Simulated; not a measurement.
## BaS: one input, then a changed one

The cell is built from the wurtzite type as a first guess.

First run: DFT, PBE, PAW with the program's default frozen-core files, scalar-relativistic.

Command: `dft run input.yaml --threads 1 --pin off --max-ram 3072MiB --backend cpu --events-out ev --progress --plain --runs-dir out` The run took about 140 s on 1 thread of a shared machine.

```yaml
crystal:
  lattice:
    - [4.5558582445, 0.0, 0.0]
    - [-2.2779291223, 3.9454889758, 0.0]
    - [0.0, 0.0, 7.4260489385]
  atoms:
    - { symbol: Ba, position: [0.3333333333, 0.6666666667, 0.0] }
    - { symbol: Ba, position: [0.6666666667, 0.3333333333, 0.5] }
    - { symbol: S, position: [0.3333333333, 0.6666666667, 0.376] }
    - { symbol: S, position: [0.6666666667, 0.3333333333, 0.876] }
kpoints:
  mp_grid: { grid: [8, 8, 5] }
scf:
  occupations: { method: fermi_dirac, width: 0.03 }
hamiltonian:
  xc: pbe
  pseudopotentials: { kind: paw }
output:
  forces: true
  stress: true
  write_density: true
  write_potential: true
  elf: true
  volumetric_format: npy
relax:
  f_tol: 0.005
  max_steps: 80
  cell: {}
```

Result: converged; relaxed volume 40.013 Å³/atom; 83 SCF iterations in all.

No spin–orbit coupling, which matters for the heavy atoms here.

The input is then changed:

```diff
@@ -10,5 +10,5 @@
     - { symbol: S, position: [0.6666666667, 0.3333333333, 0.876] }
 kpoints:
-  mp_grid: { grid: [8, 8, 5] }
+  mp_grid: { grid: [4, 4, 2] }
 scf:
   occupations: { method: fermi_dirac, width: 0.03 }
@@ -19,11 +19,9 @@
   forces: true
   stress: true
-  write_density: true
-  write_potential: true
-  elf: true
-  volumetric_format: npy
 relax:
   f_tol: 0.005
   max_steps: 80
   cell: {}
+basis:
+  xc_grid: 1
```

Task: What does the second run give?

Result: It converged; relaxed volume 40.213 Å³/atom; 87 SCF iterations in all.

The results part of its log:

```
basis re-selected at this cell: Δ(F+E_penalty+E_count) = -4.400e-6 eV, ΔP = +0.000 GPa vs the last step (what re-selecting the basis moved, of the pressure what is left beyond the Pulay correction that the steps carried, after the strain that the cell walked since its last selection, with what the two solves' SCF thresholds leave and, on support functions, any second-order correction that the steps lacked; it is no measure of the basis error at this ecutwfc). This SCF's stress stands 8.59e-3 GPa from its target on what of the cell is left free (relax.cell.stress_tol is 5.00e-2 GPa) and its largest allowed force component is 6.98e-5 eV/Å (relax.f_tol is 5.00e-3 eV/Å): within both
SCF converged after 5 iterations
Free energy (F): -13711.251129 eV
Harris-Foulkes:  -13711.251129 eV  (|F-HF|=3.64e-12)
Internal energy: -13711.251129 eV  (E = F + TS)
E sigma→0 (E₀):  -13711.251129 eV
Fermi energy:    5.286803 eV
--- Per-component energies (eV) ---
  E_band       = -163.918854
  E_kinetic    = 551.914511
  E_local      = -1120.489854  (includes V_loc(G=0)·N_el)
  E_nonlocal   = 170.283938
  E_hartree    = 382.317374
  E_xc         = -532.651517
  E_vxc        = -448.886877  (∫ρ·V_xc dr)
  E_paw        = -11652.190091  (= ΣΔE_a)
  E_vpaw       = -81.375370  (= ΣTr[D̂ρ^β])
  E_aug_tail   = -0.000000  (compensation charges beyond the density's cutoff)
  E_ewald      = -1510.435489
  E_smearing   = -0.000000  (= −TS)
  E_closure    = -0.000000  (closes the sum)
  Σ components = -13711.251129   (vs F -13711.251129, Δ=0.00e0)
--- Forces (eV/Å), atoms counted from 1 ---
  atom   1  Ba    -0.00000000    -0.00000000    -0.00006990
  atom   2  Ba    -0.00000000     0.00000000    -0.00006990
  atom   3  S      0.00000000    -0.00000000     0.00006961
  atom   4  S      0.00000000     0.00000000     0.00006961
  max |Σ_I F_I| component: 5.80e-7 eV/Å
--- Stress (GPa, compression-positive) ---
        0.008594      -0.000000      -0.000000
        0.000000       0.008594       0.000000
       -0.000000       0.000000      -0.005466
  P = ⅓ Tr σ = 0.0039 GPa (0.039 kbar)
--- Relaxed structure (12 steps of the walk, 12 accepted, 2 SCFs on fresh bases) ---
  F+E_penalty+E_count = -13711.25112863 eV   max|allowed force component| = 6.975e-5 eV/Å   (the final SCF, on the basis selected at the relaxed cell)
  cell:  # Å, volume = 160.8510 Å³
    - [5.368602020563304, 3.401739819226108e-11, -5.722860401244641e-34]
    - [-2.684301010311112, 4.64934573259928, 4.34827294759351e-34]
    - [-9.32826245397626e-34, 2.798478736192877e-34, 6.4442239608487775]
  atoms:
    - { symbol: Ba, position: [0.33333333333333337, 0.6666666666666666, -0.06199649459501] }
    - { symbol: Ba, position: [0.6666666666666666, 0.3333333333333333, 0.43800350540498983] }
    - { symbol: S, position: [0.33333333333333337, 0.6666666666666666, 0.43799649459501017] }
    - { symbol: S, position: [0.6666666666666666, 0.3333333333333333, 0.9379964945950099] }
```
